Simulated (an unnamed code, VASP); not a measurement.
**One calculation of Hf2N, two programs**

INCAR

```
SYSTEM = Hf2N
ALGO     = Normal         ! electronic algorithm
EDIFF    = 1E-6           ! SCF threshold, eV
EDIFFG   = -0.01          ! ionic threshold
ENCUT    = 600            ! plane-wave cutoff, eV
GGA      = RP             ! functional
IBRION   = 2              ! ionic algorithm
ISIF     = 3              ! what is computed and relaxed
ISMEAR   = -1             ! smearing method
IVDW     = 13             ! dispersion correction
LASPH    = .True.         ! aspherical terms in the spheres
LCHARG   = .False.        ! write CHGCAR
LREAL    = .False.        ! projectors in reciprocal space
LWAVE    = .False.        ! write WAVECAR
NELM     = 80             ! most SCF steps
NSW      = 60             ! ionic steps
PREC     = Accurate       ! precision mode
SIGMA    = 0.05           ! smearing width, eV
```

File KPOINTS:

```
k-points
0
Gamma
  10 10 5
  0 0 0
```

File POSCAR:

```
Hf2N
1.0
    3.0801700000      0.0000000000      0.0000000000
   -1.5400800000      2.6675000000      0.0000000000
    0.0000000000      0.0000000000      5.8821000000
Hf N
2 1
Direct
    0.0000000000      0.0000000000      0.7474300000
    0.0000000000      0.0000000000      0.2525700000
    0.6666700000      0.3333300000      0.5000000000
```

Contents of input.yaml:

```yaml
crystal:
  lattice:
    - [3.08017, 0.0, 0.0]
    - [-1.54008, 2.6675, 0.0]
    - [0.0, 0.0, 5.8821]
  atoms:
    - { symbol: Hf, position: [0.0, 0.0, 0.74743] }
    - { symbol: Hf, position: [0.0, 0.0, 0.25257] }
    - { symbol: "N", position: [0.66667, 0.33333, 0.5] }
hamiltonian:
  xc: rpbe
  pseudopotentials: { kind: paw }
  dispersion: d4
kpoints:
  mp_grid: { grid: [10, 10, 5] }
scf:
  occupations: { method: fermi_dirac, width: 0.05 }
output:
  forces: true
  stress: true
  eigenvalues: true
  write_density: true
  write_potential: true
  elf: true
  volumetric_format: npy
relax:
  f_tol: 0.01
  max_steps: 40
  cell: { stress_tol: 0.05 }
```

The cell was built by a generator and needn't be a form met in nature.

Alike in both runs: task relaxation of cell and atoms; functional RPBE; dispersion D4; k mesh 10 × 10 × 5; occupations fermi-dirac, width 0.05 eV; no spin polarisation.

|  | VASP | unnamed code |
| --- | --- | --- |
| version | VASP 6.6.1 | unnamed code |
| potentials or method | VASP PAW PBE potentials, release 64 (Hf_pv, N) | unnamed-code PAW |
| plane-wave cutoff (eV) | 600 | 420 |
| valence electrons in the cell | 25 | 57 |

The unnamed code gave:

| Quantity | Value |
| --- | --- |
| gap on the k mesh at the Fermi level, each at its own relaxed structure (eV) | none |
| relaxed volume (Å³/atom) | 16.00 |
| relaxed cell length with the largest relative difference (Å) | 5.872 |
| energy change over the relaxation (meV/atom) | 0 |

Question: Which values does VASP return?

Answer: gap on the k mesh at the Fermi level, each at its own relaxed structure (eV): none; relaxed volume (Å³/atom): 15.88; relaxed cell length with the largest relative difference (Å): 5.853; energy change over the relaxation (meV/atom): -1.

A gap of «none» marks a metal or a gap that the smearing closes. The two sets of potentials don't hold the same shells in valence.

Caveats: the PAW data sets were made with another functional, which shifts forces and pressure a little (VASP); the plane-wave basis is chosen anew once the cell has moved, so the energies of steps on either side of that aren't comparable (unnamed code); the PAW data sets come from PBE, with cores solved anew for the run's functional, which leaves a small shift of forces and pressure (unnamed code). Spin-orbit coupling is left out, which matters for the levels of Hf.

Time and hardware:

- unnamed code: 19 s of wall time on 2 threads of an Arm Neoverse V2, started by `dft run input.yaml --threads 2 --pin off --max-ram 5632MiB --backend cpu --events-out ev --progress --plain --runs-dir out`.

Each run was timed once on a shared host, so it is rough. The unnamed code's time covers its whole relaxation, of 5 steps. The unnamed code was a development build.
